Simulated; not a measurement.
**ThS (rocksalt): how the settings move a single-point run**

How sensitive is a single-point run of ThS (rocksalt) to its settings? A reference run comes first, then two runs with altered input.

Computed with an electronic-structure code (reference: DFT PBE, spin-orbit coupling, plane waves, PAW, unless a step's input says otherwise).

2 further runs of the same task are left out: 1 for a known fault of the program, 1 set aside as unsound or not needed.

## Step 1: The starting structure

Symmetry: Fm-3m, No. 225, cubic system. Conventional cell: a = 5.714 Å, b = 5.714 Å, c = 5.714 Å, α = 90.00°, β = 90.00°, γ = 90.00°. Around Th (site symmetry m-3m) lie 6 S at 2.86 Å. S (site symmetry m-3m) has 6 Th at 2.86 Å as nearest neighbours.

As a file:

```cif
data_structure
_symmetry_space_group_name_H-M 'P 1'
_symmetry_Int_Tables_number 1
_cell_length_a 4.0401
_cell_length_b 4.0401
_cell_length_c 4.0401
_cell_angle_alpha 60.000
_cell_angle_beta 60.000
_cell_angle_gamma 60.000
_cell_volume 46.63
loop_
_atom_site_label
_atom_site_type_symbol
_atom_site_fract_x
_atom_site_fract_y
_atom_site_fract_z
_atom_site_occupancy
Th1 Th 0.50000 0.50000 0.50000 1
S1 S 0.00000 0.00000 0.00000 1
```

## Step 2: Reference

input.yaml reads:

```yaml
crystal:
  lattice:
    - [0.0, 2.8567909651, 2.8567909651]
    - [2.8567909651, 0.0, 2.8567909651]
    - [2.8567909651, 2.8567909651, 0.0]
  atoms:
    - { symbol: Th, position: [0.5, 0.5, 0.5] }
    - { symbol: S, position: [0.0, 0.0, 0.0] }
basis:
  ecutwfc: 420
  ecutrho_ratio: 4
kpoints:
  mp_grid: { grid: [10, 10, 10] }
hamiltonian:
  xc: pbe
scf:
  occupations: { method: gaussian, width: 0.05 }
output:
  forces: true
  stress: true
  eigenvalues: true
  populations: true
  hubbard: { sites: [{ species: Th, l: f }] }
magnetization:
  noncollinear: true
  spin_orbit: true
```

Launch:

```console
> dft run input.yaml --threads 4 --pin off --max-ram 8192MiB --backend cpu --events-out ev --progress --plain --runs-dir out
```

From the output:

```text
[...]
Basis set: ecut = 420 eV, 941 PW (Γ), exchange–correlation on 60×60×60 points (8 copies of the dense FFT grid, shifted against one another)
[...]
Magnetic group: BNS 225.117 (UNI 1619), of the structure as read, at distance tolerance 3.6e-5 Å
k-points: 47 of 1000
[...]
SCF iter   1: F=—  HF=-14212.747088 eV  |F-HF|=—  |Δ(HF+E_count)|=         —  Δρ=2.18e-2  dr2=2.16e-1  dr2_m=0.00e0 (ungated)  ethr=3.10e-3  |M|=0.00e0 ∫|m|=0.00e0 μB  |m|>n=0.0e0 m-floor=0.0e0 τ_xc=0.0e0  β_m=0.30  ⟨swp⟩=5.2  Hψ=3460  notcnv=0
preconditioner: auto → none  [insulator: Δε(μ)=0.093 eV  Ē_g=10.164 eV  σ=0.050 eV  W_gap=0.52  n_scr=14 (ndim 8)  ℏωp=20.3 eV  f_vac=0.000  D(μ)=1.55/eV (n_scr^D=14)  ε∞_Penn≈5.0]
SCF iter   2: F=—  HF=-14212.697915 eV  |F-HF|=—  |Δ(HF+E_count)|=   4.92e-2  Δρ=1.18e-2  dr2=3.13e-2  dr2_m=0.00e0 (ungated)  ethr=1.20e-3  |M|=0.00e0 ∫|m|=0.00e0 μB  |m|>n=0.0e0 m-floor=0.0e0 τ_xc=0.0e0  β_m=0.36  ⟨swp⟩=2.9  Hψ=1181  notcnv=0  defer=142
[...]
SCF iter   6: F=—  HF=-14212.698059 eV  |F-HF|=—  |Δ(HF+E_count)|=   9.95e-7  Δρ=3.52e-5  dr2=4.66e-7  dr2_m=0.00e0 (ungated)  ethr=7.53e-8  |M|=0.00e0 ∫|m|=0.00e0 μB  |m|>n=0.0e0 m-floor=0.0e0 τ_xc=0.0e0  β_m=0.96  ⟨swp⟩=2.0  Hψ=1042  notcnv=0  defer=142
SCF iter   7: F=-14212.698059 eV  HF=-14212.698059 eV  |F-HF|=8.01e-9  |Δ(HF+E_count)|=   2.41e-7  Δρ=1.03e-5  dr2=5.57e-8  dr2_m=0.00e0 (ungated)  ethr=5.56e-10  |M|=0.00e0 ∫|m|=0.00e0 μB  |m|>n=0.0e0 m-floor=0.0e0 τ_xc=0.0e0  ⟨swp⟩=11.2  Hψ=3254  notcnv=0
[...]
SCF converged after 7 iterations
Magnetization: |M| = 0.0000 μB,  M = (+0.0000, +0.0000, +0.0000) μB
[...]
Free energy (F): -14212.698059 eV
[...]
E sigma→0 (E₀):  -14212.697094 eV
[...]
Fermi energy:    14.970664 eV
[...]
  P = ⅓ Tr σ = -0.0940 GPa (-0.940 kbar)
[...]
```

Run time: 3 s. Hardware: 4 threads of Arm Neoverse V2, shared host; peak memory 0.58 GiB.

## Step 3: Variant: chi_scale 0.0

input.yaml, as its differences from that of step 2:

```diff
@@ -17,2 +17,3 @@
   occupations: { method: gaussian, width: 0.05 }
+  initial_density: { chi_scale: 0.0 }
 output:
@@ -20,5 +21,2 @@
   stress: true
-  eigenvalues: true
-  populations: true
-  hubbard: { sites: [{ species: Th, l: f }] }
 magnetization:
```

Launch:

```console
> dft run input.yaml --threads 4 --pin off --max-ram 8192MiB --backend cpu --events-out ev --progress --plain --runs-dir out
```

Standard output, cut to the lines that bear on the results:

```text
Warning: RAYON_NUM_THREADS=4 ignored (pool sized by the plan → 4); use --threads N
[...]
Pseudopotentials: kind: paw_fr
Pseudopotential: Th, paw_fr, valence charge 12, recommended cutoff 420 eV (normal), Th.paw#standard-fr
Pseudopotential: S, paw_fr, valence charge 6, recommended cutoff 420 eV (normal), S.paw#standard-fr
Functional definition: PBE
[...]
non-collinear run that drives no moment, with spin-orbit: no starting moment large enough to seed its density (crystal.atoms[].spin), no starting occupations that ask for one, no magnetisation constraint and no magnetic field, so the semilocal B_xc is pinned to zero
Crystal: 2 atoms, lattice volume = 46.630 Å³
Basis set: ecut = 420 eV, 941 PW (Γ), exchange–correlation on 60×60×60 points (8 copies of the dense FFT grid, shifted against one another)
Bands: 26, of which v1, the nominal top of the filled ones, is band 18 counted from 1 (17 counted from 0)
Symmetry: 48 space group operations + 48 with time reversal
Magnetic group: BNS 225.117 (UNI 1619), of the structure as read, at distance tolerance 3.6e-5 Å
k-points: 47 of 1000
Projection manifold: j_resolved (fully-relativistic pseudo-atomic orbitals)
[...]
SCF iter   1: F=—  HF=-14212.908154 eV  |F-HF|=—  |Δ(HF+E_count)|=         —  Δρ=2.86e-2  dr2=7.20e-1  dr2_m=0.00e0 (ungated)  ethr=3.10e-3  |M|=0.00e0 ∫|m|=0.00e0 μB  |m|>n=0.0e0 m-floor=0.0e0 τ_xc=0.0e0  β_m=0.30  ⟨swp⟩=5.5  Hψ=3565  notcnv=0
[...]
spin=Noncollinear: Kerker preconditioning applied to the charge; magnetization (m_x, m_y, m_z) channels mix plain (no charge-response kernel on spin).
[...]
SCF iter   7: F=-14212.698059 eV  HF=-14212.698059 eV  |F-HF|=1.42e-8  |Δ(HF+E_count)|=   1.48e-7  Δρ=7.88e-6  dr2=4.63e-8  dr2_m=0.00e0 (ungated)  ethr=5.56e-10  |M|=0.00e0 ∫|m|=0.00e0 μB  |m|>n=0.0e0 m-floor=0.0e0 τ_xc=0.0e0  ⟨swp⟩=12.4  Hψ=3507  notcnv=0
[...]
SCF converged after 7 iterations
Magnetization: |M| = 0.0000 μB,  M = (+0.0000, +0.0000, +0.0000) μB
Absolute magnetization: 0.0000 μB (∫|m|)
  site 0: m = (+0.0000, +0.0000, +0.0000) μB, |m| = 0.0000 μB  (R = 1.18 Å)
  site 1: m = (+0.0000, +0.0000, +0.0000) μB, |m| = 0.0000 μB  (R = 1.18 Å)
Free energy (F): -14212.698059 eV
[...]
E sigma→0 (E₀):  -14212.697094 eV
Entropy (-TS):   -0.001930 eV (-0.965 meV/atom)
Fermi energy:    14.970636 eV
[...]
--- Forces (eV/Å), atoms counted from 1 ---
  atom   1  Th     0.00000000     0.00000000     0.00000000
  atom   2  S     -0.00000000    -0.00000000    -0.00000000
[...]
--- Stress (GPa, compression-positive) ---
       -0.094176      -0.000000       0.000000
       -0.000000      -0.094176      -0.000000
        0.000000      -0.000000      -0.094176
  P = ⅓ Tr σ = -0.0942 GPa (-0.942 kbar)
```

Wall time 2 s (4 threads of Arm Neoverse V2, shared host); peak memory 0.56 GiB.

Energy and cycle count are those of the reference, so the change (start) left the result and the number of cycles as they were. Cost: 2 s against 3 s.

## Step 4: Variant: hubbard.sites [{species: Th, l: f, u_eff: 6.0}], hubbard.double_counting fll

input.yaml, as its differences from that of step 2:

```diff
@@ -15,2 +15,3 @@
   xc: pbe
+  hubbard: { sites: [{ species: Th, l: f, u_eff: 6.0 }], double_counting: fll }
 scf:
@@ -20,5 +21,2 @@
   stress: true
-  eigenvalues: true
-  populations: true
-  hubbard: { sites: [{ species: Th, l: f }] }
 magnetization:
```

Launch:

```console
> dft run input.yaml --threads 4 --pin off --max-ram 8192MiB --backend cpu --events-out ev --progress --plain --runs-dir out
```

Standard output, cut to the lines that bear on the results:

```text
Warning: RAYON_NUM_THREADS=4 ignored (pool sized by the plan → 4); use --threads N
Th: projections on atomic orbitals take those of the free atom [Xe 4f14 5d10] 5f0 6s2 6p6 6d2 7s2, of charge +0.00 (hamiltonian.pseudopotentials.projection_atoms); the dataset's partial waves leave at most 4.1e-5 of an orbital's norm unspanned inside its sphere
S: projections on atomic orbitals take those of the free atom [Ne] 3s2 3p4, of charge +0.00 (hamiltonian.pseudopotentials.projection_atoms); the dataset's partial waves leave at most 1.5e-11 of an orbital's norm unspanned inside its sphere
[...]
[... 4 set-up lines as earlier in the session ...]
[...]
SCF converged after 7 iterations
Magnetization: |M| = 0.0000 μB,  M = (+0.0000, +0.0000, +0.0000) μB
Absolute magnetization: 0.0000 μB (∫|m|)
  site 0: m = (+0.0000, +0.0000, +0.0000) μB, |m| = 0.0000 μB  (R = 1.18 Å)
  site 1: m = (+0.0000, +0.0000, +0.0000) μB, |m| = 0.0000 μB  (R = 1.18 Å)
Free energy (F): -14211.268778 eV
[...]
E sigma→0 (E₀):  -14211.268394 eV
Entropy (-TS):   -0.000767 eV (-0.384 meV/atom)
Fermi energy:    15.392738 eV
[...]
--- Hubbard shell moments (per corrected site; Tr N, ν in electrons; μ in μ_B) ---
  shell 0: Tr N=0.3346  μ_S=(+0.0000, +0.0000, +0.0000)  μ_L=(-0.0000, +0.0000, -0.0000)  μ=(+0.0000, +0.0000, +0.0000)  ν=0.0053 (axis n/a)
--- Forces (eV/Å), atoms counted from 1 ---
  atom   1  Th    -0.00000000     0.00000000     0.00000000
  atom   2  S      0.00000000     0.00000000     0.00000000
[...]
--- Stress (GPa, compression-positive) ---
        5.133766      -0.000000       0.000000
       -0.000000       5.133766       0.000000
       -0.000000      -0.000000       5.133766
  P = ⅓ Tr σ = 5.1338 GPa (51.338 kbar)
Occupation matrices written to <dir>
```

Wall time 4.2 s (4 threads of Arm Neoverse V2, shared host); peak memory 0.71 GiB.

Changing the Hubbard U moves the energy by +714.6 meV/atom, and the pressure goes from -0.1 to 5.1 GPa. The U term adds an energy of its own, so the shift says nothing about which run is better.

## Step 5: Side by side

```csv
run,ending,energy change,pressure (GPa),gap (eV),force (eV/Å),cycles,time
reference,converged,0,-0.1,0.00,0.00,7,3 s
1: chi_scale 0.0,converged,0.0 meV/atom,-0.1,0.00,0.00,7,2 s
"2: hubbard.sites [{species: Th, l: f, u_eff: 6.0}], hubbard.double_counting fll",converged,+714.6 meV/atom (U changed: no physical gain or loss),5.1,0.00,0.00,7,4.2 s
```

Times don't compare one to one where runs were asked for different outputs or read a saved state (see the inputs); cycles may leave out searches for a lower state.

Residual by cycle in the longest SCF loop of each run; runs are numbered as in the table. The quantity is the density residual dr2, in eV.

```csv
cycle,reference,run 1,run 2
1,0.216,0.72,0.184
2,0.0313,0.337,0.0697
3,0.0137,0.00577,7.1e-4
4,4.8e-4,2.4e-4,7.4e-6
5,1.4e-5,1.1e-5,3.4e-6
6,4.7e-7,6.7e-7,1.7e-7
7,5.6e-8,4.6e-8,8.7e-9
```

**Reading.** «chi_scale 0.0» leaves the energy as it was. A changed U is a change of model: its shifts are not errors of convergence. Of the variants the dearest is «hubbard.sites [{species: Th, l: f, u_eff: 6.0}], hubbard.double_counting fll» (4.2 s), the cheapest «chi_scale 0.0» (2 s), on a shared host.
